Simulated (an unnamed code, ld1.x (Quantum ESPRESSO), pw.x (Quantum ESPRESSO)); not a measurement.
**Equation-of-state test of one PAW potential (Tl (Z = 81))**

ld1.x (Quantum ESPRESSO) 7.5 input, shortened:

```
&input
   title='Tl', zed=81., rel=1, dft='PW', iswitch=3,
   config='[Xe] 4f14 5d10 6s2 6p0'
 /
 &inputp
   pseudotype=3, lpaw=.true., tm=.true., lloc=-2, rcloc=2.45,
   nlcc=.true., new_core_ps=.true., rcore=1.66,
   which_augfun='GAUSS', rmatch_augfun=1.70
 /
6
6S  1  0   2.00   0.00  1.80  2.35  0.0
6S  1  0   0.00   2.65  1.80  2.35  0.0
6P  2  1   0.00   0.00  2.00  2.50  0.0
6P  2  1   0.00  -0.30  2.00  2.50  0.0
5D  3  2  10.00   0.00  2.10  2.35  0.0
5D  3  2   0.00   0.90  2.10  2.35  0.0
 &test
   configts(1)='5d10 6s2 6p0'
 /
```

Atomic tests: cutoffs needed: 21 Ry and 35 Ry (the cutoffs (Ry, on a coarse ladder) from which the occupation-weighted sum of valence levels, in a spherical-Bessel basis at the reference potential, stays within 10 and 1 mRy of its value at 400 Ry); ghost test: no extra level below or beside the all-electron valence levels (s, p, d, f tested) (spherical-Bessel basis up to 400 Ry, 20 bohr box); largest excitation error: -187 meV (all-electron minus pseudo) for 5d9 6s0 6p0, out of 7 test configurations.

Crystal test: diamond Tl in pw.x 7.5, no spin, 8³ k-points, Fermi–Dirac smearing 0.01 Ry, cutoffs 45/360 Ry. The reference is all-electron LAPW (unnamed code) with the same functional, mesh and smearing; V0 and B0 come from Birch–Murnaghan fits to the pressures at five volumes. Errors are pseudo minus all-electron; Δ is the rms difference of the E(V) curves that follow from these fits, minima aligned, over ±6 % about the mean V0. Mesh and smearing are coarse, so the numbers serve the comparison and aren't converged zero-temperature values; the lattice is a test structure that the element need not adopt.

All-electron: a0 = 6.758 Å (V0 = 38.58 Å³/atom), B0 = 23.2 GPa.

Q: How far does the potential miss the all-electron equation of state?

A: mean pressure error (GPa): +0.26; a0 (Å): 6.782; a0 error (%): +0.35; B0 error (%): +1.1; Δ (meV/atom): 2.1.

```tsv
V (Å³/atom)	P all-electron (GPa)	P pseudo (GPa)
36.575	1.41	1.76
37.538	0.68	0.98
38.500	0.05	0.30
39.462	-0.50	-0.28
40.425	-0.97	-0.78
```

Q: At the middle volume, how do free energy and pressure move when the wave cutoff is lowered (ecutrho held at 360 Ry)?

A:

```json
{"cutoff (Ry)": "20", "shift of F (meV/atom)": "+82.1", "shift of P (GPa)": "-1.24"}
{"cutoff (Ry)": "27", "shift of F (meV/atom)": "+39.1", "shift of P (GPa)": "-0.66"}
{"cutoff (Ry)": "36", "shift of F (meV/atom)": "+3.7", "shift of P (GPa)": "+0.07"}
```

Input at the middle volume:

```
&control
  calculation='scf', prefix='x', pseudo_dir='./', outdir='./tmp', tstress=.true., disk_io='none'
/
&system
  ibrav=0, nat=2, ntyp=1, ecutwfc=45, ecutrho=360, nbnd=22,
  occupations='smearing', smearing='fd', degauss=0.01
/
&electrons
  conv_thr=1e-09, mixing_beta=0.4, electron_maxstep=70
/
ATOMIC_SPECIES
Tl 1.0 Tl.UPF
CELL_PARAMETERS angstrom
  0.00000000 3.37665671 3.37665671
  3.37665671 0.00000000 3.37665671
  3.37665671 3.37665671 0.00000000
ATOMIC_POSITIONS crystal
Tl 0.0000 0.0000 0.0000
Tl 0.2500 0.2500 0.2500
K_POINTS automatic
8 8 8 0 0 0
```

```bash
pw.x < Tl.scf.in > Tl.scf.out
```

Lines of the output:

```
Message from routine setup:
     using ibrav=0 with symmetry is DISCOURAGED, use correct ibrav instead
     lattice parameter (alat)  =       9.0240  a.u.
     unit-cell volume          =     519.6218 (a.u.)^3
     number of electrons       =        26.00
     number of Kohn-Sham states=           22
     kinetic-energy cutoff     =      45.0000  Ry
     charge density cutoff     =     360.0000  Ry
     scf convergence threshold =      1.0E-09
     Exchange-correlation= SLA  PW   NOGX NOGC
     number of k points=    29  Fermi-Dirac smearing, width (Ry)=  0.0100
     iteration #  1     ecut=    45.00 Ry     beta= 0.40
     total energy              =   -1628.94956289 Ry
     estimated scf accuracy    <       4.48489772 Ry
     iteration #  2     ecut=    45.00 Ry     beta= 0.40
     total energy              =   -1629.77109979 Ry
     estimated scf accuracy    <       0.01458549 Ry
     iteration #  3     ecut=    45.00 Ry     beta= 0.40
     total energy              =   -1629.79726364 Ry
     estimated scf accuracy    <       0.01420332 Ry
     iteration #  4     ecut=    45.00 Ry     beta= 0.40
     total energy              =   -1629.79938795 Ry
     estimated scf accuracy    <       0.00625680 Ry
     iteration #  5     ecut=    45.00 Ry     beta= 0.40
     total energy              =   -1629.79971879 Ry
     estimated scf accuracy    <       0.00053844 Ry
     iteration #  6     ecut=    45.00 Ry     beta= 0.40
     total energy              =   -1629.79993683 Ry
     estimated scf accuracy    <       0.00002603 Ry
     iteration #  7     ecut=    45.00 Ry     beta= 0.40
     total energy              =   -1629.79994206 Ry
     estimated scf accuracy    <       0.00000091 Ry
     iteration #  8     ecut=    45.00 Ry     beta= 0.40
     total energy              =   -1629.79994264 Ry
     estimated scf accuracy    <          2.9E-09 Ry
     iteration #  9     ecut=    45.00 Ry     beta= 0.40
     total energy              =   -1629.79994266 Ry
     estimated scf accuracy    <          8.6E-09 Ry
     iteration # 10     ecut=    45.00 Ry     beta= 0.40
     total energy              =   -1629.79994266 Ry
     estimated scf accuracy    <          1.9E-09 Ry
     iteration # 11     ecut=    45.00 Ry     beta= 0.40
     the Fermi energy is     6.0080 ev
!    total energy              =   -1629.79994266 Ry
     estimated scf accuracy    <          4.2E-12 Ry
     smearing contrib. (-TS)   =      -0.00712140 Ry
     The total energy is F=E-TS. E is the sum of the following terms:
     one-electron contribution =     -77.51474486 Ry
     hartree contribution      =      70.65153239 Ry
     xc contribution           =     -60.92907414 Ry
     ewald contribution        =    -142.66965837 Ry
     one-center paw contrib.   =   -1419.33087628 Ry
     convergence has been achieved in  11 iterations
          total   stress  (Ry/bohr**3)                   (kbar)     P=        3.03
     Message from routine punch:
     Nothing written, as per user request (disk_io='none')
```

The run at the middle volume (29 k-points, 11 iterations) took about 33 s on one core of a shared host (Neoverse-V2, 96 threads, 742 GiB, load 23).
